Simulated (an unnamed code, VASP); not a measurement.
IrO in VASP and in the unnamed code

```xyz
2
Lattice="0.0000 2.1785 2.1785 2.1785 0.0000 2.1785 2.1785 2.1785 0.0000" Properties=species:S:1:pos:R:3 pbc="T T T"
Ir    0.0000    0.0000    0.0000
O     1.0892    1.0892    1.0892
```

The cell was built by a generator and needn't be a form met in nature.

Alike in both runs: task relaxation of cell and atoms; functional PBE; k mesh 8 × 8 × 8; occupations gaussian, width 0.1 eV; no spin polarisation.

|  | VASP | unnamed code |
| --- | --- | --- |
| version | VASP 6.6.1 | unnamed code |
| potentials or method | VASP PAW PBE potentials, release 64 (Ir, O) | scalar-relativistic, plane waves, PAW |
| plane-wave cutoff (eV) | 600 | 420 |
| valence electrons in the cell | 15 | 23 |

The unnamed code gave:

```
gap on the k mesh at the Fermi level, each at its own relaxed structure (eV) : none
relaxed volume (Å³/atom)                                                     : 13.56
relaxed cell length with the largest relative difference (Å)                 : 3.373
energy change over the relaxation (meV/atom)                                 : -742
```

Task: Which values does VASP return?

Result: gap on the k mesh at the Fermi level, each at its own relaxed structure (eV): none; relaxed volume (Å³/atom): 13.63; relaxed cell length with the largest relative difference (Å): 3.378; energy change over the relaxation (meV/atom): -795.

A gap of «none» marks a metal or a gap that the smearing closes. The two sets of potentials don't hold the same shells in valence.

Caveats: the volume moved by over 15 % (VASP); an odd number of electrons without spin polarisation forces a metal; a magnetic or distorted state may lie lower. Spin-orbit coupling is left out, which matters for the levels of Ir.

How long it took:

|  | VASP | unnamed code |
| --- | --- | --- |
| wall time | not given | 15 s |
| run on | 1 core | 1 thread |
| processor | Intel Xeon 6975P-C (Granite Rapids) | Intel Xeon Platinum 8259CL (Skylake/Cascade Lake) |
| launch command | `mpirun -np 1 vasp_std > vasp.out` | `dft run input.yaml --threads 1 --pin off --max-ram 2560MiB --backend cpu --events-out ev --progress --plain --runs-dir out` |

Each time is that of a single run on a shared host, so it is rough. The unnamed code's time covers its whole relaxation, of 9 steps. The unnamed code was a development build.
